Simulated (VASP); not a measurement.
# CaO (Lime): what each functional gives, and what it costs, part 2 of 7

How does the gap of CaO (Lime) depend on the functional? Left out of this account: 1 further run (bands with local mBJ: VASP's path bands are not those of the converged potential at this level). LASPH is on for some levels and off for others; the table marks which. The start is a cell from a database of measured crystal structures.

VASP 6.6.1, plane waves and PAW; the level of theory is named at each step.

So far, least gap on mesh and path (eV): step 2 (bands, level LDA) 3.46.

## 3. Bands with PBE

This step: PBE; plane waves and PAW (Ca_sv, O) (VASP 6.6.1).

PBE, the usual starting point, adds the gradient of the density.

File INCAR:

```
SYSTEM = CaO
PREC = Accurate
ENCUT = 520
EDIFF = 1E-06
NELM = 100
ISMEAR = 0
SIGMA = 0.02
LREAL = .FALSE.
ALGO = Normal
GGA = PE
NBANDS = 20
LORBIT = 11
LWAVE = .FALSE.
LCHARG = .FALSE.
KPAR = 4
```

File POSCAR:

```
CaO
1.0
    0.0000000000      2.4065000000      2.4065000000
    2.4065000000      0.0000000000      2.4065000000
    2.4065000000      2.4065000000      0.0000000000
Ca O
1 1
Direct
    0.0000000000      0.0000000000      0.0000000000
    0.5000000000      0.5000000000      0.5000000000
```

File KPOINTS:

```
Automatic mesh
0
Gamma
5 5 5
0 0 0
```

File KPOINTS_OPT:

```
Line mode
16
Line-mode
Reciprocal
  0.00000000   0.00000000   0.00000000 GAMMA
  0.50000000   0.00000000   0.50000000 X

  0.50000000   0.00000000   0.50000000 X
  0.50000000   0.25000000   0.75000000 W

  0.50000000   0.25000000   0.75000000 W
  0.37500000   0.37500000   0.75000000 K

  0.37500000   0.37500000   0.75000000 K
  0.00000000   0.00000000   0.00000000 GAMMA

  0.00000000   0.00000000   0.00000000 GAMMA
  0.50000000   0.50000000   0.50000000 L

  0.50000000   0.50000000   0.50000000 L
  0.62500000   0.25000000   0.62500000 U

  0.62500000   0.25000000   0.62500000 U
  0.50000000   0.25000000   0.75000000 W

  0.50000000   0.25000000   0.75000000 W
  0.50000000   0.50000000   0.50000000 L

  0.50000000   0.50000000   0.50000000 L
  0.37500000   0.37500000   0.75000000 K

  0.62500000   0.25000000   0.62500000 U
  0.50000000   0.00000000   0.50000000 X
```

PAW data sets: Ca_sv and O (PBE family, release 64).

The run is started by

```bash
$ mpirun -np 4 vasp_std
```

Numbers of over 12 decimals in the logs are rounded to 6 here.

The program printed:

```text
[banner, memory and clock lines left out]
running    4 mpi-ranks, on    1 nodes
 distrk:  each k-point on    1 cores,    4 groups
 distr:  one band on    1 cores,    1 groups

 POSCAR found type information on POSCAR CaO
 POSCAR found :  2 types and       2 ions
 LDA part: xc-table for (Slater+PW92), standard interpolation
 POSCAR, INCAR and KPOINTS ok, starting setup
 FFT: planning ... GRIDC
 FFT: planning ... GRID_SOFT
 FFT: planning ... GRID
 WAVECAR not read
 entering main loop
       N       E                     dE             d eps       ncg     rms          rms(c)
DAV:   1     0.125831910566E+03    0.12583E+03   -0.77832E+03   408   0.815E+02
DAV:   2    -0.923434370752E+01   -0.13507E+03   -0.12438E+03   448   0.244E+02
DAV:   3    -0.144082453730E+02   -0.51739E+01   -0.51219E+01   528   0.468E+01
DAV:   4    -0.145126423642E+02   -0.10440E+00   -0.10430E+00   500   0.561E+00
DAV:   5    -0.145140476975E+02   -0.14053E-02   -0.14053E-02   504   0.588E-01    0.856E+00
DAV:   6    -0.128843768732E+02    0.16297E+01   -0.29795E+00   456   0.165E+01    0.360E+00
DAV:   7    -0.128051191747E+02    0.79258E-01   -0.29483E-01   460   0.463E+00    0.183E+00
DAV:   8    -0.128038594374E+02    0.12597E-02   -0.91901E-02   520   0.247E+00    0.555E-01
DAV:   9    -0.128012714505E+02    0.25880E-02   -0.46983E-03   448   0.494E-01    0.120E-01
DAV:  10    -0.128019129784E+02   -0.64153E-03   -0.63694E-04   460   0.187E-01    0.572E-02
DAV:  11    -0.128018858697E+02    0.27109E-04   -0.34705E-05   516   0.662E-02    0.715E-03
DAV:  12    -0.128018861343E+02   -0.26460E-06   -0.77903E-06   472   0.197E-02
   1 F= -.12801886E+02 E0= -.12801886E+02  d E =-.302673E-54
 Start KPOINTS_OPT (optional k-point list driver)
k-point batch [1-10\160]
       N       E                     dE             ncg
DAV:   1    -0.404793575504E+03   -0.18814E+04      408
DAV:   2    -0.177620620434E+04   -0.13714E+04      420
DAV:   3    -0.182237478658E+04   -0.46169E+02      508
DAV:   4    -0.182340514989E+04   -0.10304E+01      548
DAV:   5    -0.182341461010E+04   -0.94602E-02      484
DAV:   6    -0.182341488721E+04   -0.27711E-03      504
DAV:   7    -0.182341489724E+04   -0.10033E-04      380
DAV:   8    -0.182341489761E+04   -0.36797E-06      328
[...]
k-point batch [151-160\160]
       N       E                     dE             ncg
DAV:   1    -0.478584499030E+03   -0.77280E+04      400
DAV:   2    -0.180979263829E+04   -0.13312E+04      444
DAV:   3    -0.185394042958E+04   -0.44148E+02      528
DAV:   4    -0.185475084173E+04   -0.81041E+00      460
DAV:   5    -0.185476243887E+04   -0.11597E-01      520
DAV:   6    -0.185476265897E+04   -0.22010E-03      452
DAV:   7    -0.185476266371E+04   -0.47422E-05      536
DAV:   8    -0.185476266380E+04   -0.84386E-07      308
```

Wall time 13 s (4 MPI ranks of Intel Xeon Platinum 8488C (Sapphire Rapids), shared host); peak memory 0.58 GiB; 46 s of CPU time.

From OUTCAR (step 3):

```text
The static configuration has the point symmetry O_h .

 Found     10 irreducible k-points:

   NELECT =      16.0000    total number of electrons

 E-fermi :   2.5450

 k-point     1 :       0.0000    0.0000    0.0000
  band No.  band energies     occupation
    ...
      4     -16.0947      2.00000
      5     -13.1960      2.00000
      6       2.3284      2.00000
      7       2.3284      2.00000
      8       2.3284      2.00000
      9       7.0067      0.00000
     10       8.5411      0.00000
     11       8.5411      0.00000
     12       8.5411      0.00000
     13      10.0392      0.00000
    ...

 k-point     2 :       0.2000    0.0000    0.0000
  band No.  band energies     occupation
    ...
      4     -16.1132      2.00000
      5     -12.7181      2.00000
      6       1.2000      2.00000
      7       1.8586      2.00000
      8       1.8586      2.00000
      9       8.4063      0.00000
     10       8.6336      0.00000
     11       9.1810      0.00000
     12       9.1810      0.00000
     13      10.8963      0.00000
    ...

  Total        0.3084866      0.3084866      0.3084866     -0.0000000      0.0000000      0.0000000
  in kB       17.7320633     17.7320633     17.7320633     -0.0000000      0.0000000      0.0000000
  external PRESSURE =      17.7320633 kB  Pullay stress =       0.0000000 kB

 POSITION                                       TOTAL-FORCE (eV/Angst)
 -----------------------------------------------------------------------------------
      0.00000      0.00000      0.00000        -0.000000     -0.000000     -0.000000
      2.40650      2.40650      2.40650         0.000000      0.000000      0.000000
 -----------------------------------------------------------------------------------
    total drift:                                0.000000      0.000000      0.000000

  FREE ENERGIE OF THE ION-ELECTRON SYSTEM (eV)
  ---------------------------------------------------
  free  energy   TOTEN  =       -12.8018861343 eV

  energy  without entropy=      -12.8018861343  energy(sigma->0) =      -12.80188613

 total charge
# of ion       s       p       d       tot
------------------------------------------
    1        2.040   5.881   0.299   8.220
    2        1.550   3.451   0.000   5.001
--------------------------------------------------
tot          3.590   9.332   0.299  13.221

[... 8 parts as in an earlier step ...]

[... 5 further parts left out ...]
```

Numbers from this step:

| Property | Result |
| --- | --- |
| SCF cycles | 12 |
| free energy (TOTEN) | -12.80 eV |
| Fermi energy | 2.545 eV |
| pressure | 1.773 GPa |
| least gap on mesh and path | 3.634 eV |
| least direct gap on mesh and path | 4.010 eV |

Electronic bands along the path, in eV, zero at the valence-band top; v1 is the highest filled band, c1 the lowest empty one:

| point | v3 | v2 | v1 | c1 | c2 | c3 | c4 |
| --- | --- | --- | --- | --- | --- | --- | --- |
| Γ | 0.00 | 0.00 | 0.00 | 4.68 | 6.21 | 6.21 | 6.21 |
| 0.47 of the way | -1.62 | -0.28 | -0.28 | 4.83 | 6.42 | 7.86 | 7.86 |
| X | -1.30 | -0.38 | -0.38 | 3.63 | 8.01 | 8.87 | 9.50 |
| 0.53 of the way | -1.25 | -0.90 | -0.69 | 4.57 | 8.16 | 8.26 | 9.44 |
| W | -1.28 | -1.06 | -1.06 | 6.30 | 6.30 | 8.36 | 9.51 |
| 0.53 of the way | -1.32 | -1.18 | -0.86 | 5.41 | 7.39 | 8.44 | 9.31 |
| K | -1.33 | -1.21 | -0.78 | 5.12 | 7.97 | 8.53 | 9.02 |
| 0.53 of the way | -1.71 | -0.87 | -0.50 | 6.05 | 6.86 | 7.08 | 7.89 |
| Γ | 0.00 | 0.00 | 0.00 | 4.68 | 6.21 | 6.21 | 6.21 |
| 0.47 of the way | -1.40 | -0.60 | -0.60 | 6.20 | 6.63 | 7.06 | 7.06 |
| L | -2.63 | -1.20 | -1.20 | 7.03 | 8.33 | 8.33 | 8.47 |
| 0.47 of the way | -2.23 | -1.15 | -1.08 | 6.63 | 7.32 | 8.49 | 9.05 |
| U | -1.33 | -1.21 | -0.78 | 5.12 | 7.97 | 8.53 | 9.02 |
| 0.47 of the way | -1.32 | -1.18 | -0.86 | 5.41 | 7.39 | 8.44 | 9.31 |
| W | -1.28 | -1.06 | -1.06 | 6.30 | 6.30 | 8.36 | 9.51 |
| 0.53 of the way | -2.11 | -1.13 | -1.06 | 6.77 | 6.88 | 8.67 | 8.96 |
| L | -2.63 | -1.20 | -1.20 | 7.03 | 8.33 | 8.33 | 8.47 |
| 0.47 of the way | -2.23 | -1.15 | -1.08 | 6.63 | 7.32 | 8.49 | 9.05 |
| K | -1.33 | -1.21 | -0.78 | 5.12 | 7.97 | 8.53 | 9.02 |
| jump to U | -1.33 | -1.21 | -0.78 | 5.12 | 7.97 | 8.53 | 9.02 |
| 0.53 of the way | -1.29 | -0.66 | -0.49 | 4.01 | 8.18 | 8.97 | 9.09 |
| X | -1.30 | -0.38 | -0.38 | 3.63 | 8.01 | 8.87 | 9.50 |

Of the projections kept (Ca, O), the largest for each band there; the rest of the weight can lie on other orbitals:

| point | v3 | v2 | v1 | c1 | c2 | c3 | c4 |
| --- | --- | --- | --- | --- | --- | --- | --- |
| Γ | O 0.98 | O 0.98 | O 0.98 | Ca 0.57 | Ca 1.00 | Ca 1.00 | Ca 1.00 |
| X | O 0.86 | O 0.95 | O 0.95 | Ca 1.00 | Ca 0.88 | Ca 1.00 | Ca 1.00 |
| W | O 0.88 | O 0.87 | O 0.87 | Ca 0.82 | Ca 0.82 | Ca 0.92 | Ca 1.00 |
| K | O 0.87 | O 0.86 | O 0.89 | Ca 0.85 | Ca 0.81 | Ca 0.89 | Ca 1.00 |
| Γ | O 0.98 | O 0.98 | O 0.98 | Ca 0.57 | Ca 1.00 | Ca 1.00 | Ca 1.00 |
| L | O 0.81 | O 0.85 | O 0.85 | Ca 0.66 | Ca 0.93 | Ca 0.93 | Ca 0.75 |

The electronic bands as a text plot (rows in eV, shown from -2.6 to 7.7 only):

```
    7.5 |   +  +    +    +   ++   +    +   +++  +      +  +++
    7.1 |  +  +        +  ++++++     ++  +++     +   ++++++
    6.6 | +  +       ++    ++ +++   +  ++   +       ++     +
    6.2 |+  +         +   +  ++++++++++      +    ++
    5.8 | ++         +   +                       +          +
    5.3 | ++           ++       +   +         +++            +
    4.9 |+  +       +            + +
    4.5 |    ++                   +                           +
    4.0 |      +   +                                           +
    3.6 |       +++                                             +
    3.2 |
    2.8 |
    2.3 |
    1.9 |
    1.5 |
    1.0 |
    0.6 |
    0.2 |*                       **
   -0.3 |**********           **** ***                          *
   -0.7 | *        **  ***  *****   * *       ***            ***
   -1.1 |  *     ************* *     * **************************
   -1.6 |   *****        *    *       *       *    **        *
   -2.0 |                 ****         *     *       *     **
   -2.4 |                               *****         *****
         Γ       X    W  K        Γ      L     U  W     L   K|U X
```

The gap is 3.63 eV, indirect, from Γ to X. Against LDA that is +0.18 eV; the cost is about the same.

## 4. Bands with r2SCAN

This step: r2SCAN; plane waves and PAW (Ca_sv, O) (VASP 6.6.1).

r2SCAN adds the kinetic-energy density, costs more than a GGA and is run with LASPH.

INCAR, as its differences from that of step 3:

```diff
@@ -9,3 +9,4 @@
 ALGO = Normal
-GGA = PE
+METAGGA = R2SCAN
+LASPH = .TRUE.
 NBANDS = 20
```

POSCAR is that of step 3.

KPOINTS is that of step 3.

KPOINTS_OPT is that of step 3.

The run is started by

```bash
$ mpirun -np 4 vasp_std
```

The program printed:

```text
[banner, memory and clock lines left out]
running    4 mpi-ranks, on    1 nodes
[...]
[... a notice as in an earlier step ...]

 LDA part: xc-table for (None), standard interpolation
 POSCAR, INCAR and KPOINTS ok, starting setup
[...]
entering main loop
       N       E                     dE             d eps       ncg     rms          rms(c)
DAV:   1     0.119811465998E+03    0.11981E+03   -0.79019E+03   408   0.832E+02
DAV:   2    -0.196603259771E+02   -0.13947E+03   -0.12830E+03   448   0.251E+02
DAV:   3    -0.251609753080E+02   -0.55006E+01   -0.54343E+01   548   0.489E+01
DAV:   4    -0.252718433488E+02   -0.11087E+00   -0.11076E+00   476   0.598E+00
[...]
DAV:  11    -0.194536706274E+02   -0.75129E-04   -0.28954E-04   468   0.139E-01    0.288E-02
DAV:  12    -0.194536486482E+02    0.21979E-04   -0.30080E-05   524   0.489E-02    0.641E-03
DAV:  13    -0.194536489503E+02   -0.30217E-06   -0.51573E-06   488   0.162E-02
   1 F= -.19453649E+02 E0= -.19453649E+02  d E =-.758238E-46
 Start KPOINTS_OPT (optional k-point list driver)
k-point batch [1-10\160]
       N       E                     dE             ncg
DAV:   1    -0.475814778043E+03   -0.19524E+04      408
DAV:   2    -0.190827623498E+04   -0.14325E+04      420
DAV:   3    -0.195554774314E+04   -0.47272E+02      508
DAV:   4    -0.195664978130E+04   -0.11020E+01      556
DAV:   5    -0.195666037022E+04   -0.10589E-01      476
DAV:   6    -0.195666069595E+04   -0.32573E-03      520
DAV:   7    -0.195666070871E+04   -0.12759E-04      396
DAV:   8    -0.195666070910E+04   -0.38636E-06      344
[...]
k-point batch [151-160\160]
       N       E                     dE             ncg
DAV:   1    -0.552700032583E+03   -0.78021E+04      400
DAV:   2    -0.194226042109E+04   -0.13896E+04      444
DAV:   3    -0.198741371101E+04   -0.45153E+02      528
DAV:   4    -0.198826256238E+04   -0.84885E+00      464
DAV:   5    -0.198827545884E+04   -0.12896E-01      520
DAV:   6    -0.198827571797E+04   -0.25913E-03      456
DAV:   7    -0.198827572387E+04   -0.58997E-05      528
DAV:   8    -0.198827572398E+04   -0.10926E-06      304
```

Run time: 48 s. Hardware: 4 MPI ranks; peak memory 0.6 GiB.

From OUTCAR (step 4):

```text
  Total       -0.0570930     -0.0570930     -0.0570930     -0.0000000      0.0000000      0.0000000
  in kB       -3.2817543     -3.2817543     -3.2817543     -0.0000000      0.0000000      0.0000000
  external PRESSURE =      -3.2817543 kB  Pullay stress =       0.0000000 kB

  FREE ENERGIE OF THE ION-ELECTRON SYSTEM (eV)
  ---------------------------------------------------
  free  energy   TOTEN  =       -19.4536489503 eV

  energy  without entropy=      -19.4536489503  energy(sigma->0) =      -19.45364895

[... 3 parts as in an earlier step ...]

[... 1 further part left out ...]
[key lines of the parts left out:]
E-fermi :   2.1920
```

The PAW data sets were made with PBE, which is usual practice but a small mismatch for other functionals.

The electronic bands at the labelled points (eV, zero at the valence-band top; v1 is the highest filled band, c1 the lowest empty one):

| point | v3 | v2 | v1 | c1 | c2 | c3 | c4 |
| --- | --- | --- | --- | --- | --- | --- | --- |
| Γ | 0.00 | 0.00 | 0.00 | 5.39 | 6.84 | 6.84 | 6.84 |
| 0.47 of the way | -1.60 | -0.28 | -0.28 | 5.41 | 7.15 | 8.54 | 8.54 |
| X | -1.30 | -0.38 | -0.38 | 4.19 | 8.73 | 9.60 | 10.20 |
| 0.53 of the way | -1.24 | -0.89 | -0.68 | 5.13 | 8.84 | 8.97 | 10.19 |
| W | -1.28 | -1.04 | -1.04 | 6.91 | 6.91 | 9.07 | 10.21 |
| 0.53 of the way | -1.30 | -1.17 | -0.86 | 6.00 | 8.04 | 9.16 | 10.01 |
| K | -1.32 | -1.20 | -0.78 | 5.70 | 8.65 | 9.25 | 9.71 |
| 0.53 of the way | -1.68 | -0.87 | -0.48 | 6.66 | 7.58 | 7.72 | 8.57 |
| Γ | 0.00 | 0.00 | 0.00 | 5.39 | 6.84 | 6.84 | 6.84 |
| 0.47 of the way | -1.37 | -0.59 | -0.59 | 6.82 | 7.35 | 7.71 | 7.71 |
| L | -2.60 | -1.19 | -1.19 | 7.68 | 9.02 | 9.02 | 9.18 |
| 0.47 of the way | -2.20 | -1.15 | -1.07 | 7.26 | 7.97 | 9.18 | 9.78 |
| U | -1.32 | -1.20 | -0.78 | 5.70 | 8.65 | 9.25 | 9.71 |
| 0.47 of the way | -1.30 | -1.17 | -0.86 | 6.00 | 8.04 | 9.16 | 10.01 |
| W | -1.28 | -1.04 | -1.04 | 6.91 | 6.91 | 9.07 | 10.21 |
| 0.53 of the way | -2.08 | -1.12 | -1.06 | 7.40 | 7.53 | 9.37 | 9.69 |
| L | -2.60 | -1.19 | -1.19 | 7.68 | 9.02 | 9.02 | 9.18 |
| 0.47 of the way | -2.20 | -1.15 | -1.07 | 7.26 | 7.97 | 9.18 | 9.78 |
| K | -1.32 | -1.20 | -0.78 | 5.70 | 8.65 | 9.25 | 9.71 |
| jump to U | -1.32 | -1.20 | -0.78 | 5.70 | 8.65 | 9.25 | 9.71 |
| 0.53 of the way | -1.28 | -0.65 | -0.48 | 4.57 | 8.90 | 9.67 | 9.83 |
| X | -1.30 | -0.38 | -0.38 | 4.19 | 8.73 | 9.60 | 10.20 |

Of the projections kept (Ca, O), the largest for each band there; the rest of the weight can lie on other orbitals:

| point | v3 | v2 | v1 | c1 | c2 | c3 | c4 |
| --- | --- | --- | --- | --- | --- | --- | --- |
| Γ | O 0.98 | O 0.98 | O 0.98 | Ca 0.57 | Ca 1.00 | Ca 1.00 | Ca 1.00 |
| X | O 0.87 | O 0.95 | O 0.95 | Ca 1.00 | Ca 0.89 | Ca 1.00 | Ca 1.00 |
| W | O 0.89 | O 0.88 | O 0.88 | Ca 0.83 | Ca 0.83 | Ca 0.92 | Ca 1.00 |
| K | O 0.88 | O 0.87 | O 0.90 | Ca 0.86 | Ca 0.82 | Ca 0.90 | Ca 1.00 |
| Γ | O 0.98 | O 0.98 | O 0.98 | Ca 0.57 | Ca 1.00 | Ca 1.00 | Ca 1.00 |
| L | O 0.83 | O 0.85 | O 0.85 | Ca 0.68 | Ca 0.93 | Ca 0.93 | Ca 0.74 |

The electronic bands as a text plot (rows in eV, shown from -2.6 to 8.4 only):

```
    8.2 |   +  +    +    +    +   +    +   ++++ +      +  +++
    7.7 |     +        +  ++++ +      +  +++         ++++++
    7.3 | ++ +       ++    ++ +++   ++ ++   +    +  ++     +
    6.8 |+  +         +   +  ++++++++++      +    ++
    6.4 | ++         +   +          +            +          +
    5.9 | + +          ++       +             +++            +
    5.4 |+          +            +++                          +
    5.0 |    ++
    4.5 |      +  ++                                           +
    4.1 |       ++                                              +
    3.6 |
    3.1 |
    2.7 |
    2.2 |
    1.8 |
    1.3 |
    0.8 |
    0.4 |
   -0.1 |****                  ******
   -0.5 | *  *******         ****   ***                       ***
   -1.0 |  *        ********** *     * ************************
   -1.4 |   *  ***** *****    *       *       ******         ****
   -1.9 |    **           ****         *     *      **     **
   -2.4 |                               *****         *****
         Γ       X    W  K        Γ      L     U  W     L   K|U X
```

The gap is 4.19 eV, indirect, from Γ to X. Against LDA that is +0.73 eV; this run took 3.8 times the core time.

[end of part 2 of 7]

[Lines on the potential files, build, host, timing and source positions are cut from VASP's logs without a mark.]

[Logs are printed without paths, hosts, clocks, repeated set-up lines and the standing remarks that a program may print on its own settings, such as how far it seeks lower states.]

[Hosts, paths, dates, database ids (printed as entryN), source tags and the programs' standing remarks are cut or masked in the printed files.]

[A measured line is paired with the nearest computed mode of its activity, which favours agreement.]

[In band tables of VASP the shares of atoms and orbitals are scaled to a sum of 1 inside the atoms' spheres.]
